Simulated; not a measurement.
# An added Zn started as a split pair with a Zn atom in zincblende ZnSe, 65 atoms, charge −1

These are results of DFT, PBEsol, PAW, plane waves, not measurements.

Command:

```sh
dft run in.yaml --threads 8 --pin off --max-ram 118750MiB --runs-dir r --events-out ev --progress --plain --backend cuda --devices 0,
```

The input less its lattice and atoms (starting moments on atoms near the defect: 1 μB in all):

```yaml
crystal:
  symmetry: { detect: false }
kpoints:
  mp_grid: { grid: [1, 1, 1], shift: [0.25, 0.25, 0.25] }
hamiltonian:
  xc: pbesol
total_charge: -1
magnetization:
  spin_polarized: true
scf:
  occupations: { method: fermi_dirac, width: 0.01 }
relax:
  f_tol: 0.03
  max_steps: 80
  escape_saddle: false
  adjacent_minimum: "off"
output:
  forces: true
  eigenvalues: true
  populations: true
  charged_corrections: { epsilon: 8.6 }
```

Start:

```xyz
65
Lattice="11.2667 0.0000 0.0000 0.0000 11.2667 0.0000 0.0000 0.0000 11.2667" Properties=species:S:1:pos:R:3 pbc="T T T"
Zn    0.0252   11.2650    0.0118
Zn   11.2450   11.2456    5.5993
Zn    0.0127    5.6100    0.0041
Zn   11.2663    5.6050    5.6594
Zn    5.6087   11.2520    0.0146
Zn    5.6600   11.2371    5.6702
Zn    5.6490    5.6267   11.2485
Zn    4.7024    4.6475    5.6472
Zn    2.8180    2.8164   11.2509
Zn    2.8156    2.8069    5.6541
Zn    2.8298    8.4529    0.0093
Zn    2.8547    8.4249    5.6654
Zn    8.4266    2.8182    0.0165
Zn    8.4390    2.8017    5.6573
Zn    8.4402    8.4813   11.2591
Zn    8.4552    8.4238    5.6407
Zn    2.8093   11.2658    2.8204
Zn    2.8534   11.2622    8.4413
Zn    2.8043    5.6306    2.8031
Zn    2.8423    5.6505    8.4662
Zn    8.4705   11.2270    2.7917
Zn    8.4512    0.0105    8.4899
Zn    8.4554    5.6491    2.8340
Zn    8.4686    5.5935    8.4381
Zn   11.2600    2.8072    2.8012
Zn    0.0054    2.7933    8.4501
Zn    0.0028    8.4524    2.8419
Zn   11.2665    8.4425    8.4355
Zn    5.6157    2.7981    2.8190
Zn    5.6081    2.8594    8.4340
Zn    5.6173    8.4714    2.8096
Zn    5.6449    8.4253    8.4812
Zn    6.5939    6.5679    5.6328
Se    1.3572    1.4405    1.4238
Se    1.4139    1.4046    7.0182
Se    1.3807    7.0412    1.3870
Se    1.3968    7.0389    7.0494
Se    7.0605    1.4119    1.3842
Se    7.0331    1.4328    7.0527
Se    7.0540    7.0301    1.4009
Se    7.0227    7.0502    7.0554
Se    4.2402    4.2129    1.4319
Se    4.2189    4.2186    7.0293
Se    4.2181    9.8688    1.3838
Se    4.2293    9.8179    7.0208
Se    9.8405    4.2228    1.4192
Se    9.8734    4.2351    7.0366
Se    9.8793    9.8804    1.3956
Se    9.8327    9.8433    7.0631
Se    4.1969    1.4066    4.2592
Se    4.2207    1.4316    9.8926
Se    4.2121    7.0243    4.2413
Se    4.2343    7.0290    9.8489
Se    9.8381    1.4194    4.2225
Se    9.8777    1.4119    9.8289
Se    9.8785    7.0531    4.2429
Se    9.8771    7.0256    9.8402
Se    1.3839    4.2299    4.2613
Se    1.4027    4.2016    9.8800
Se    1.4086    9.8827    4.2166
Se    1.4275    9.8703    9.8497
Se    7.0857    4.2235    4.2001
Se    7.0641    4.2050    9.8767
Se    7.0007    9.8753    4.2475
Se    7.0145    9.8685    9.8873
```

Steps:

| step | energy less the first (eV) | largest force component (eV/Å) |
| --- | --- | --- |
| start | 0.000 | 43.818 |
| 1 | -17.062 | 9.569 |
| 2 | -20.000 | 3.512 |
| 3 | -20.886 | 1.565 |
| 4 | -21.227 | 0.767 |
| 5 | -21.405 | 0.211 |
| 6 | -21.431 | 0.354 |
| 7 | -21.465 | 0.083 |
| 8 | -21.470 | 0.032 |
| 9 | -21.472 | 0.010 |

A structure on the way, about -20.00 eV from the start:

```
Zn Se
1.0
    11.26675    0.00000    0.00000
     0.00000   11.26675    0.00000
     0.00000    0.00000   11.26675
Zn Se
33 32
Cartesian
  0.0192 0.0010 0.0127
  11.2462 11.2436 5.6031
  0.0074 5.6167 0.0125
  0.0031 5.6159 5.6525
  5.6156 11.2612 0.0202
  5.6558 11.2475 5.6568
  5.6527 5.6340 11.2614
  4.7300 4.6857 5.3014
  2.8189 2.8189 11.2568
  2.7752 2.7710 5.6266
  2.8128 8.4628 0.0170
  2.8298 8.4542 5.6611
  8.4420 2.8113 0.0266
  8.4630 2.7860 5.6542
  8.4437 8.4671 11.2597
  8.4611 8.4410 5.6112
  2.8061 11.2650 2.8255
  2.8335 0.0013 8.4596
  2.8106 5.6181 2.8167
  2.7967 5.6732 8.5042
  8.4713 11.2538 2.7980
  8.4578 0.0062 8.4803
  8.4666 5.6571 2.8257
  8.4985 5.5845 8.4869
  11.2577 2.8065 2.8060
  0.0083 2.7968 8.4659
  0.0178 8.4548 2.8314
  11.2600 8.4504 8.4463
  5.6097 2.8115 2.8296
  5.6389 2.8133 8.4815
  5.6323 8.4751 2.8157
  5.6191 8.4564 8.5058
  6.5446 6.5309 5.2567
  1.3942 1.4251 1.4157
  1.3909 1.3829 7.0384
  1.4054 7.0364 1.4045
  1.4015 7.0453 7.0502
  7.0413 1.4112 1.4099
  7.0358 1.4150 7.0589
  7.0484 7.0471 1.4079
  7.0835 7.0813 7.2374
  4.2337 4.2241 1.4099
  4.1123 4.1310 7.2398
  4.2160 9.8694 1.4047
  4.2319 9.8463 7.0509
  9.8537 4.2277 1.4158
  9.8714 4.2192 7.0474
  9.8705 9.8599 1.3998
  9.8386 9.8509 7.0457
  4.2172 1.3878 4.2492
  4.2247 1.4091 9.8853
  4.2034 7.0616 4.2340
  4.2228 7.0456 9.8814
  9.8547 1.4055 4.2239
  9.8661 1.4076 9.8582
  9.8935 7.0497 4.2325
  9.8783 7.0397 9.8660
  1.3810 4.2224 4.2429
  1.3995 4.2161 9.8792
  1.4115 9.8658 4.2273
  1.4110 9.8634 9.8555
  7.1028 4.2055 4.2193
  7.0620 4.2086 9.8796
  7.0348 9.8853 4.2270
  7.0274 9.8769 9.8784
```

End:

```
Zn Se
1.0
    11.26675    0.00000    0.00000
     0.00000   11.26675    0.00000
     0.00000    0.00000   11.26675
Zn Se
33 32
Direct
  0.00049 0.00013 0.00353
  0.99726 0.99691 0.50223
  0.00370 0.50207 0.00327
  0.99991 0.50109 0.50217
  0.50243 0.00335 0.00334
  0.50150 0.99948 0.50219
  0.50306 0.50274 0.99456
  0.39996 0.39969 0.41487
  0.24900 0.24862 0.99716
  0.24419 0.24376 0.50978
  0.24888 0.74777 0.00519
  0.24685 0.75770 0.50691
  0.74806 0.24851 0.00520
  0.75810 0.24650 0.50691
  0.75162 0.75129 0.00070
  0.74611 0.74573 0.50305
  0.25042 0.99810 0.25148
  0.24951 0.99863 0.75575
  0.26023 0.48918 0.25797
  0.24941 0.49972 0.75395
  0.75014 0.00348 0.25089
  0.75088 0.99980 0.75197
  0.75810 0.50421 0.24760
  0.75336 0.49943 0.75519
  0.99857 0.25001 0.25142
  0.99897 0.24915 0.75575
  0.00373 0.74982 0.25093
  0.00016 0.75049 0.75199
  0.48942 0.26003 0.25816
  0.50006 0.24905 0.75393
  0.50465 0.75762 0.24767
  0.49981 0.75304 0.75520
  0.56969 0.56926 0.43214
  0.12590 0.12544 0.12689
  0.11918 0.11885 0.63184
  0.12932 0.62060 0.13188
  0.12542 0.62567 0.62761
  0.62086 0.12909 0.13193
  0.62603 0.12508 0.62759
  0.62629 0.62588 0.12377
  0.62404 0.62370 0.63534
  0.37622 0.37585 0.11266
  0.37041 0.37007 0.63557
  0.37546 0.87744 0.12312
  0.37614 0.87739 0.62996
  0.87786 0.37505 0.12308
  0.87776 0.37583 0.62995
  0.87539 0.87509 0.12782
  0.87297 0.87257 0.62668
  0.37189 0.11925 0.38022
  0.37580 0.12273 0.87712
  0.36833 0.64556 0.37100
  0.37360 0.62757 0.87618
  0.87730 0.12294 0.37699
  0.87355 0.12381 0.87932
  0.87821 0.62767 0.37717
  0.87765 0.62569 0.87845
  0.11970 0.37152 0.38018
  0.12309 0.37543 0.87709
  0.12325 0.87691 0.37702
  0.12419 0.87322 0.87933
  0.64603 0.36802 0.37098
  0.62786 0.37324 0.87622
  0.62806 0.87786 0.37714
  0.62606 0.87735 0.87847
```

The calculation finished and met its thresholds.

Time: 30 s of wall time on one NVIDIA GB300 with 8 processor threads, on a host shared with other runs; peak host memory 2.3 GiB.

Task: How much energy did the relaxation gain, and which atom moved most?

Result: 21.47 eV in 9 steps, from a start with small random displacements (neighbours that lie too close to an added atom are first pushed off); atom 8 (Zn) moved 1.00 Å, the median atom 0.06 Å (drift of the whole cell removed).

The moment started at 1 μB and ended at 1.0 μB; no other spin state is shown. The one k point has no symmetry partners, which can distort the end along one axis.
